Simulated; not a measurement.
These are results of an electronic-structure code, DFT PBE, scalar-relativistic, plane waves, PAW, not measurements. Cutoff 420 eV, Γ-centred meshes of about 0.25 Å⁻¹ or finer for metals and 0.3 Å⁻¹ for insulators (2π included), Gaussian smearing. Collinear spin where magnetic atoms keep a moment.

All energies are static (0 K, no zero-point motion).

Two forms of GdTi2F2 were relaxed alike.

1. (ferromagnetic moments up to 6.9 μB) Space group P6/mmm (No. 191), hexagonal, a = 4.769 Å, c = 4.064 Å. Gd is surrounded by 6 F at 2.75 Å and 12 Ti at 3.42 Å; around Ti lie 2 F at 2.03 Å, 3 Ti at 2.75 Å, 6 F at 3.42 Å and 6 Gd at 3.42 Å; F has 2 Ti at 2.03 Å, 3 F at 2.75 Å and 3 Gd at 2.75 Å.

2. (ferromagnetic moments up to 7.1 μB) Space group P6_3/mmc (No. 194), hexagonal, a = 3.070 Å, c = 22.559 Å. Gd is surrounded by 6 Gd at 3.07 Å and 6 Ti at 3.19 Å; around Ti lie 3 F at 2.15 Å, 6 Ti at 3.07 Å and 3 Gd at 3.19 Å; around F lie 3 Ti at 2.15 Å.

**Question.** Which is lower in energy, and by how much?

**Answer.** Cell 2 is lower, by 50 meV/atom. Cell 1 has space group P6/mmm (No. 191), 16.0 Å³/atom and no gap on its mesh; cell 2 has space group P6_3/mmc (No. 194), 18.4 Å³/atom and no gap. Counting F atoms around Gd and Ti (those within 1.25 times the shortest such distance or 1.15 times the sum of covalent radii, 1.27 where that leaves under three; a plus sign parts nearer from farther groups; the shortest distance is added where it exceeds 1.18 times the sum of covalent radii), cell 1 has Gd 6, Ti 2 and cell 2 has Gd 6+6 from 4.3 Å, Ti 3. Both come from trial cells of a structure search.

The 4f shell of Gd is treated without a Hubbard U, which places its levels poorly. Another magnetic order may lie lower. Cells relaxed within their symmetry can be saddle points.

Cost: of two of the runs behind this (PBE cell relaxation; inputs of 5 to 10 atoms), the shorter took 6.4 min of wall time and the longer 32 min, on one thread of Arm Neoverse N1. Launch command: `dft run input.yaml --threads 1 --pin off --max-ram 2560MiB --backend cpu --events-out ev --progress --plain --runs-dir out`. The hosts were shared with other jobs. The program was a development build.
